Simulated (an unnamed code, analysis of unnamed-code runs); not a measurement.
# Can an added hole hop between O atoms in BaTiO3 (Amm2)?, part 2 of 3

Aim: the energy barrier that a trapped hole meets when it moves from one O atom to another one nearby in BaTiO3 (Amm2). The model is a cell of 60 host atoms.

unnamed code; plane-wave PAW DFT, PBEsol+U; relaxation of all atoms of a supercell at fixed charge in a uniform background; PAW set soft_1.

So far. Step 2 (The cell without the carrier): The largest displacement from an ideal site is 0.088 Å. The cell has lost symmetry on the way: at this sampling the host distorts without any carrier, the carrier can change that, and the distances below mix its own distortion with the host's.

## Step 3: The hole on the first site

The nearest neighbour or neighbours of the site start displaced and the site's starting moment is changed by the carrier's spin, since a carrier doesn't trap itself in the undistorted lattice.

File A.relax/input.yaml:

```yaml
crystal:
  lattice:
    - [11.85024361, 0.0, 0.0]
    - [0.0, 5.65789993, 5.67831902]
    - [0.0, -5.65789993, 5.67831902]
  atoms:
    - { symbol: Ba, position: [0.003345, 0.004572, 0.004151] }
    - { symbol: Ti, position: [0.1737, 0.260349, 0.26007] }
    - { symbol: O, position: [0.163013, 0.490386, 0.239829] }
    - { symbol: O, position: [0.162998, 0.240116, 0.490097] }
    - { symbol: O, position: [-0.003713, 0.245197, 0.244848] }
    - { symbol: Ba, position: [0.003336, 0.004504, 0.50422] }
    - { symbol: Ti, position: [0.173711, 0.260438, 0.759999] }
    - { symbol: O, position: [0.162979, 0.490481, 0.739784] }
    - { symbol: O, position: [0.163029, 0.240178, 0.990009] }
    - { symbol: O, position: [-0.003712, 0.245264, 0.744833] }
    - { symbol: Ba, position: [0.003347, 0.50451, 0.004223] }
    - { symbol: Ti, position: [0.173701, 0.760416, 0.260002] }
    - { symbol: O, position: [0.163009, 0.990463, 0.239765] }
    - { symbol: O, position: [0.163001, 0.740225, 0.49004] }
    - { symbol: O, position: [-0.003726, 0.745215, 0.244827] }
    - { symbol: Ba, position: [0.003341, 0.504579, 0.504165] }
    - { symbol: Ti, position: [0.173701, 0.76036, 0.760078] }
    - { symbol: O, position: [0.163004, 0.990383, 0.739871] }
    - { symbol: O, position: [0.162982, 0.740137, 0.990104] }
    - { symbol: O, position: [-0.003725, 0.74519, 0.744858] }
    - { symbol: Ba, position: [0.336652, 0.00451, 0.004119] }
    - { symbol: Ti, position: [0.507025, 0.260382, 0.260055] }
    - { symbol: O, position: [0.49633, 0.490445, 0.239924] }
    - { symbol: O, position: [0.496311, 0.240182, 0.490084] }
    - { symbol: O, position: [0.3296, 0.245202, 0.244818] }
    - { symbol: Ba, position: [0.336655, 0.004468, 0.504147] }
    - { symbol: Ti, position: [0.507013, 0.229286, 0.761909] }
    - { symbol: O, position: [0.496329, 0.490472, 0.7398], spin: 1.0 }
    - { symbol: O, position: [0.496343, 0.240235, 0.990038] }
    - { symbol: O, position: [0.329613, 0.245234, 0.744782] }
    - { symbol: Ba, position: [0.336652, 0.504477, 0.004175] }
    - { symbol: Ti, position: [0.507025, 0.76041, 0.260035] }
    - { symbol: O, position: [0.49629, 0.990447, 0.239818] }
    - { symbol: O, position: [0.496332, 0.74024, 0.490061] }
    - { symbol: O, position: [0.329599, 0.745189, 0.244804] }
    - { symbol: Ba, position: [0.336645, 0.504535, 0.504112] }
    - { symbol: Ti, position: [0.507022, 0.791493, 0.761691] }
    - { symbol: O, position: [0.496343, 0.990408, 0.739828] }
    - { symbol: O, position: [0.49631, 0.740159, 0.990099] }
    - { symbol: O, position: [0.32959, 0.745156, 0.744848] }
    - { symbol: Ba, position: [0.669999, 0.004553, 0.004139] }
    - { symbol: Ti, position: [0.840378, 0.2604, 0.260102] }
    - { symbol: O, position: [0.829688, 0.490446, 0.23994] }
    - { symbol: O, position: [0.829691, 0.240155, 0.490122] }
    - { symbol: O, position: [0.662935, 0.245184, 0.244852] }
    - { symbol: Ba, position: [0.66998, 0.004473, 0.504184] }
    - { symbol: Ti, position: [0.840387, 0.260444, 0.760045] }
    - { symbol: O, position: [0.829673, 0.490508, 0.739851] }
    - { symbol: O, position: [0.829696, 0.240322, 0.990082] }
    - { symbol: O, position: [0.662923, 0.245231, 0.744776] }
    - { symbol: Ba, position: [0.670003, 0.504487, 0.00417] }
    - { symbol: Ti, position: [0.840371, 0.760456, 0.260042] }
    - { symbol: O, position: [0.829686, 0.990503, 0.23978] }
    - { symbol: O, position: [0.829698, 0.740329, 0.490083] }
    - { symbol: O, position: [0.662924, 0.745219, 0.244821] }
    - { symbol: Ba, position: [0.669987, 0.50452, 0.504139] }
    - { symbol: Ti, position: [0.840386, 0.76039, 0.760116] }
    - { symbol: O, position: [0.829698, 0.990461, 0.739993] }
    - { symbol: O, position: [0.82969, 0.740183, 0.990142] }
    - { symbol: O, position: [0.662942, 0.745175, 0.74485] }
total_charge: 1
basis:
  ecutwfc: 420
  xc_grid: 2
hamiltonian:
  xc: pbesol
  hubbard:
    sites: [{ species: O, l: p, u_eff: 6.0 }]
    projectors: ortho-atomic
  pseudopotentials: { kind: paw, paw: { folder: soft_1 }, xc_functional: pbe }
kpoints:
  mp_grid: { grid: [1, 1, 1] }
magnetization:
  spin_polarized: true
  initial_magnetization: 1
  spin_locking: { lock_magnetization: hard }
scf:
  occupations: { method: fermi_dirac, width: 0.01 }
  max_iter: 120
  lower_state_search: "off"
output:
  forces: true
relax:
  f_tol: 0.015
  max_steps: 70
  escape_saddle: false
checkpoint:
  write: "../A.relax.run"
  compress: false
  write_wavefunctions: true
  write_every: 100000
```

Command:

```console
> dft run input.yaml --threads 8 --pin off --max-ram 18841MiB --backend cpu --events-out ev --progress --plain --runs-dir out
```

Numbers of over 12 decimals in the logs are rounded to 6 here.

The program printed:

```text
[...]
Crystal: 60 atoms, lattice volume = 761.434 Å³
Basis set: ecut = 420 eV, 14847 PW (Γ), exchange–correlation on 160×108×108 points (8 copies of the dense FFT grid, shifted against one another)
Bands: 300, of which v1, the nominal top of the filled ones, is band 240 counted from 1 (239 counted from 0)
Symmetry: 1 space group operations
[...]
k-points: 1
[...]
Starting moments: Σ|m| = 1 μB on 1 of 60 sites
[...]
SCF iter   1: F=—  HF=-120238.858986 eV  |F-HF|=—  |Δ(HF+E_count)|=         —  Δρ=2.98e-2 (↑2.83e-2 ↓2.98e-2)  dr2=3.19e1  dr2_m=1.39e-1  M=1.000 μB ∫|m|=1.337 μB  β_m=0.30  ethr=3.10e-3  ⟨swp⟩=6.0  Hψ=2294  notcnv=0  defer=5
[...]
spin=Collinear: Resta preconditioning applied to the charge; magnetization (m = ρ↑ − ρ↓) channel mixes plain (no charge-response kernel on spin).
SCF iter   2: F=—  HF=-120247.803422 eV  |F-HF|=—  |Δ(HF+E_count)|=    8.94e0  Δρ=2.18e-2 (↑1.94e-2 ↓2.18e-2)  dr2=1.57e1  dr2_m=1.93e-1  M=1.000 μB ∫|m|=1.282 μB  β_m=0.64  ethr=3.10e-3  ⟨swp⟩=3.0  Hψ=971  notcnv=0  defer=106
[...]
SCF iter  34: F=-120257.258881 eV  HF=-120257.258881 eV  |F-HF|=2.05e-7  |Δ(HF+E_count)|=   2.01e-5  Δρ=6.33e-6 (↑2.34e-6 ↓6.33e-6)  dr2=2.33e-7  dr2_m=6.41e-8  M=1.000 μB ∫|m|=1.164 μB  ethr=1.39e-10  ⟨swp⟩=4.0  Hψ=1661  notcnv=0
SCF 1 converged in 34 iterations: F = -120257.258881 eV  dr2 = 2.33e-7
[...]
relax step   1: F+E_penalty+E_count = -120257.25888089 eV  Δ(F+E_penalty+E_count) = +0.000e0 eV  max|allowed force component| = 7.669e0 eV/Å  Δτ_max = 0.0000 Å  (34 SCF iters, dr2 threshold 5.63e-6 eV, accepted)
[...]
relax step   2: F+E_penalty+E_count = -120257.90770962 eV  Δ(F+E_penalty+E_count) = -6.488e-1 eV  max|allowed force component| = 2.144e0 eV/Å  Δτ_max = 0.1950 Å  (7 SCF iters, dr2 threshold 1.00e-4 eV, accepted)
relax step   3: F+E_penalty+E_count = -120258.39739215 eV  Δ(F+E_penalty+E_count) = -4.897e-1 eV  max|allowed force component| = 1.824e0 eV/Å  Δτ_max = 0.0936 Å  (6 SCF iters, dr2 threshold 1.00e-4 eV, accepted)
relax step   4: F+E_penalty+E_count = -120257.85297125 eV  Δ(F+E_penalty+E_count) = +5.444e-1 eV  max|allowed force component| = 2.640e0 eV/Å  Δτ_max = 0.2000 Å  (10 SCF iters, dr2 threshold 1.00e-4 eV, rejected (line search))
relax step   5: F+E_penalty+E_count = -120258.59609535 eV  Δ(F+E_penalty+E_count) = -1.987e-1 eV  max|allowed force component| = 2.844e-1 eV/Å  Δτ_max = 0.0790 Å  (20 SCF iters, accepted)
relax step   6: F+E_penalty+E_count = -120258.61106580 eV  Δ(F+E_penalty+E_count) = -1.497e-2 eV  max|allowed force component| = 1.341e-1 eV/Å  Δτ_max = 0.0148 Å  (7 SCF iters, dr2 threshold 5.05e-6 eV, accepted)
relax step   7: F+E_penalty+E_count = -120258.61751783 eV  Δ(F+E_penalty+E_count) = -6.452e-3 eV  max|allowed force component| = 8.090e-2 eV/Å  Δτ_max = 0.0115 Å  (7 SCF iters, dr2 threshold 1.12e-6 eV, accepted)
relax step   8: F+E_penalty+E_count = -120258.61976040 eV  Δ(F+E_penalty+E_count) = -2.243e-3 eV  max|allowed force component| = 3.835e-2 eV/Å  Δτ_max = 0.0056 Å  (6 SCF iters, dr2 threshold 1.45e-6 eV, accepted)
relax step   9: F+E_penalty+E_count = -120258.62070537 eV  Δ(F+E_penalty+E_count) = -9.450e-4 eV  max|allowed force component| = 3.809e-2 eV/Å  Δτ_max = 0.0061 Å  (6 SCF iters, dr2 threshold 3.31e-7 eV, accepted)
relax step  10: F+E_penalty+E_count = -120258.62105627 eV  Δ(F+E_penalty+E_count) = -3.509e-4 eV  max|allowed force component| = 2.353e-2 eV/Å  Δτ_max = 0.0031 Å  (6 SCF iters, dr2 threshold 3.26e-7 eV, accepted)
SCF iter   1: F=—  HF=-120258.620062 eV  |F-HF|=—  |Δ(HF+E_count)|=         —  Δρ=6.46e-5 (↑5.09e-5 ↓6.46e-5)  dr2=9.65e-5  dr2_m=3.05e-6  M=1.000 μB ∫|m|=1.183 μB  β_m=0.30  ethr=1.65e-7  ⟨swp⟩=4.0  Hψ=1364  notcnv=0  defer=106
[...]
SCF iter   6: F=-120258.621189 eV  HF=-120258.621189 eV  |F-HF|=6.13e-9  |Δ(HF+E_count)|=   1.26e-8  Δρ=1.14e-6 (↑5.19e-7 ↓1.14e-6)  dr2=9.59e-9  dr2_m=2.00e-9  M=1.000 μB ∫|m|=1.183 μB  ethr=2.09e-11  ⟨swp⟩=3.0  Hψ=1404  notcnv=0
SCF 11 converged in 6 iterations: F = -120258.621189 eV  dr2 = 9.59e-9
relax step  11: F+E_penalty+E_count = -120258.62118942 eV  Δ(F+E_penalty+E_count) = -1.332e-4 eV  max|allowed force component| = 9.747e-3 eV/Å  Δτ_max = 0.0013 Å  (6 SCF iters, accepted)
NSCF: frozen V_eff on 1 k-points
[...]
SCF converged after 6 iterations
Stability checked in part: among states of this total moment the steps that led to this state did not find it unstable. No probe was made; neither looks for a lower state of another moment (fixed_total_moment; see scf.lower_state_search)
Magnetization: 1.0000 μB (240.0000 up, 239.0000 down)
Absolute magnetization: 1.1832 μB (∫|ρ↑−ρ↓|, with the PAW one-centre terms)
[...]
Per-site moments (μB) at R_I (Å): [(1.2017540388111817e-5, 1.104434), (-0.00016675, 0.764752), (0.00171797, 0.766437), [... 57 left out ...]
Free energy (F): -120258.621189 eV
[...]
Internal energy: -120258.621189 eV  (E = F + TS)
E sigma→0 (E₀):  -120258.621189 eV
Fermi energy:    9.888486 (↑ 10.132425, ↓ 9.885416) eV
[...]
--- Forces (eV/Å), atoms counted from 1 ---
  atom   1  Ba    -0.00009893    -0.00189668    -0.00076544
  atom   2  Ti     0.00018385    -0.00302923    -0.00164004
  [... 20 atoms left out ...]
  atom  23  O     -0.00238163     0.00748895     0.00752040
  [... 3 atoms left out ...]
  atom  27  Ti     0.00706542    -0.00483823    -0.00332839
  atom  28  O     -0.00055039    -0.00344028    -0.00250355
  atom  29  O     -0.00172402     0.00822671    -0.00476920
  atom  30  O     -0.00196303    -0.00166229    -0.00098851
  atom  31  Ba     0.00129007    -0.00209449    -0.00097339
  [... 6 atoms left out ...]
  atom  38  O     -0.00011550     0.00739173     0.00834487
  atom  39  O      0.00115942    -0.00076363    -0.00085341
  [... 10 atoms left out ...]
  atom  50  O     -0.00569226    -0.00219014    -0.00077783
  atom  51  Ba    -0.00106301    -0.00566466     0.00025379
  [... 9 atoms left out ...]
  max |Σ_I F_I| component: 5.42e-5 eV/Å
--- Band table (eV) ---
[...]
Occupation matrices written to <dir>
--- Relaxed structure (11 steps of the walk, 10 accepted, 0 SCFs on fresh bases) ---
  F+E_penalty+E_count = -120258.62118942 eV   max|allowed force component| = 9.747e-3 eV/Å
  atoms:
    - { symbol: Ba, position: [0.003811, 0.004448, 0.003146] }
    - { symbol: Ti, position: [0.172176, 0.259969, 0.261021] }
    [... 20 atoms left out ...]
    - { symbol: O, position: [0.496838, 0.490118, 0.239172] }
    [... 3 atoms left out ...]
    - { symbol: Ti, position: [0.505368, 0.234510, 0.762156] }
    - { symbol: O, position: [0.497794, 0.496000, 0.739121] }
    - { symbol: O, position: [0.494910, 0.243218, 0.988520] }
    - { symbol: O, position: [0.332853, 0.255448, 0.743766] }
    - { symbol: Ba, position: [0.335220, 0.503145, 0.010165] }
    [... 6 atoms left out ...]
    - { symbol: O, position: [0.496765, 0.998034, 0.740196] }
    - { symbol: O, position: [0.495367, 0.743251, 0.988076] }
    [... 10 atoms left out ...]
    - { symbol: O, position: [0.658788, 0.255044, 0.743718] }
    - { symbol: Ba, position: [0.670295, 0.502338, 0.006892] }
    [... 9 atoms left out ...]
```

Elapsed: 92 s, on 8 threads of Arm Neoverse V2, shared host; peak memory 1.6 GiB.

Relaxation path:

| step | energy less that of the first step (eV) | largest force component (eV/Å) |
| --- | --- | --- |
| 1 | 0.0000 | 7.6694 |
| 2 | -0.6488 | 2.1436 |
| 3 | -1.1385 | 1.8242 |
| 4 | -0.5941 | 2.6404 |
| 5 | -1.3372 | 0.2844 |
| 6 | -1.3522 | 0.1341 |
| 7 | -1.3586 | 0.0809 |
| 8 | -1.3609 | 0.0384 |
| 9 | -1.3618 | 0.0381 |
| 10 | -1.3622 | 0.0235 |
| 11 | -1.3623 | 0.0097 |

Relaxation step 4 was tried and not accepted.

The atoms that moved most (Å):

```csv
atom,dx,dy,dz,length
Ti37,-0.024,-0.139,-0.146,0.203
O50,-0.049,0.062,0.050,0.093
O30,0.038,0.064,0.052,0.091
O60,-0.051,-0.027,-0.037,0.069
Ba36,-0.026,0.039,-0.047,0.066
Ba21,-0.044,-0.038,0.025,0.063
O38,0.005,0.041,0.045,0.061
O40,0.038,-0.028,-0.038,0.061
```

The moves above count from the input, in which the site's nearest neighbours were already displaced; the distances below compare with the cell without the carrier.

Distances from O28 without and with the hole:

| atom | without (Å) | with (Å) |
| --- | --- | --- |
| Ti27 | 1.85 | 2.11 |
| Ti37 | 2.17 | 2.18 |
| Ba36 | 2.68 | 2.74 |
| O50 | 2.79 | 2.72 |

The largest changes of the moments are 0.80 μB on O28, 0.04 μB on O50 and 0.03 μB on O60. The largest part sits on the chosen site.

## Step 4: The hole on the second site

The same start is made on the second site, to get the end of the hop.

File B.relax/input.yaml:

```yaml
crystal:
  lattice:
    - [11.85024361, 0.0, 0.0]
    - [0.0, 5.65789993, 5.67831902]
    - [0.0, -5.65789993, 5.67831902]
  atoms:
    - { symbol: Ba, position: [0.003345, 0.004572, 0.004151] }
    - { symbol: Ti, position: [0.1737, 0.260349, 0.26007] }
[... 24 atom lines left out ...]
    - { symbol: Ti, position: [0.507013, 0.262337, 0.728858] }
    - { symbol: O, position: [0.496329, 0.490472, 0.7398] }
    - { symbol: O, position: [0.496343, 0.240235, 0.990038], spin: 1.0 }
    - { symbol: O, position: [0.329613, 0.245234, 0.744782] }
    - { symbol: Ba, position: [0.336652, 0.504477, 0.004175] }
[... 18 atom lines left out ...]
    - { symbol: O, position: [0.662923, 0.245231, 0.744776] }
[... 9 atom lines left out ...]
    - { symbol: O, position: [0.662942, 0.745175, 0.74485] }
total_charge: 1
basis:
  ecutwfc: 420
  xc_grid: 2
hamiltonian:
  xc: pbesol
  hubbard:
    sites: [{ species: O, l: p, u_eff: 6.0 }]
    projectors: ortho-atomic
  pseudopotentials: { kind: paw, paw: { folder: soft_1 }, xc_functional: pbe }
kpoints:
  mp_grid: { grid: [1, 1, 1] }
magnetization:
  spin_polarized: true
  initial_magnetization: 1
  spin_locking: { lock_magnetization: hard }
scf:
  occupations: { method: fermi_dirac, width: 0.01 }
  max_iter: 120
  lower_state_search: "off"
output:
  forces: true
relax:
  f_tol: 0.015
  max_steps: 70
  escape_saddle: false
checkpoint:
  write: "../B.relax.run"
  compress: false
  write_wavefunctions: true
  write_every: 100000
```

The program printed:

```text
[...]
Crystal: 60 atoms, lattice volume = 761.434 Å³
Basis set: ecut = 420 eV, 14847 PW (Γ), exchange–correlation on 160×108×108 points (8 copies of the dense FFT grid, shifted against one another)
Bands: 300, of which v1, the nominal top of the filled ones, is band 240 counted from 1 (239 counted from 0)
Symmetry: 1 space group operations
[...]
k-points: 1
[...]
Starting moments: Σ|m| = 1 μB on 1 of 60 sites
[...]
SCF iter   1: F=—  HF=-120238.855914 eV  |F-HF|=—  |Δ(HF+E_count)|=         —  Δρ=2.98e-2 (↑2.83e-2 ↓2.98e-2)  dr2=3.19e1  dr2_m=1.38e-1  M=1.000 μB ∫|m|=1.337 μB  β_m=0.30  ethr=3.10e-3  ⟨swp⟩=6.0  Hψ=2294  notcnv=0  defer=5
[...]
Occupation matrices written to <dir>
--- Relaxed structure (11 steps of the walk, 10 accepted, 0 SCFs on fresh bases) ---
  F+E_penalty+E_count = -120258.62118858 eV   max|allowed force component| = 9.758e-3 eV/Å
  atoms:
    - { symbol: Ba, position: [0.003269, 0.004826, 0.004235] }
    - { symbol: Ti, position: [0.175013, 0.260444, 0.259173] }
    [... 20 atoms left out ...]
    - { symbol: O, position: [0.495367, 0.488437, 0.242886] }
    [... 3 atoms left out ...]
    - { symbol: Ti, position: [0.505368, 0.262518, 0.734150] }
    - { symbol: O, position: [0.494910, 0.488881, 0.742858] }
    - { symbol: O, position: [0.497792, 0.239482, 0.995640] }
    - { symbol: O, position: [0.332853, 0.244130, 0.755087] }
    - { symbol: Ba, position: [0.335219, 0.510530, 0.002783] }
    [... 6 atoms left out ...]
    - { symbol: O, position: [0.494975, 0.991061, 0.742656] }
    - { symbol: O, position: [0.496839, 0.739535, 0.989755] }
    [... 10 atoms left out ...]
    - { symbol: O, position: [0.658788, 0.244077, 0.754682] }
    - { symbol: Ba, position: [0.670294, 0.507252, 0.001977] }
    [... 9 atoms left out ...]
[key lines of the parts left out:]
SCF converged after 6 iterations
Magnetization: 1.0000 μB (240.0000 up, 239.0000 down)
Free energy (F): -120258.621189 eV
Fermi energy:    9.888476 (↑ 10.132432, ↓ 9.885407) eV
```

It took 95 s on 8 threads; peak memory 1.6 GiB.

Distances from O29 without and with the hole:

```
atom  without (Å)  with (Å)
Ti27         1.85      2.11
Ti22         2.17      2.18
Ba21         2.68      2.74
 O50         2.79      2.72
```

The largest changes of the moments are 0.80 μB on O29, 0.04 μB on O50 and 0.03 μB on O45. The largest part sits on the chosen site.

[end of part 2 of 3]

[Logs are printed without paths, hosts, clocks, repeated set-up lines and the standing remarks that a program may print on its own settings, such as how far it seeks lower states.]

[Hosts, paths, dates, database ids (printed as entryN), source tags and the programs' standing remarks are cut or masked in the printed files.]
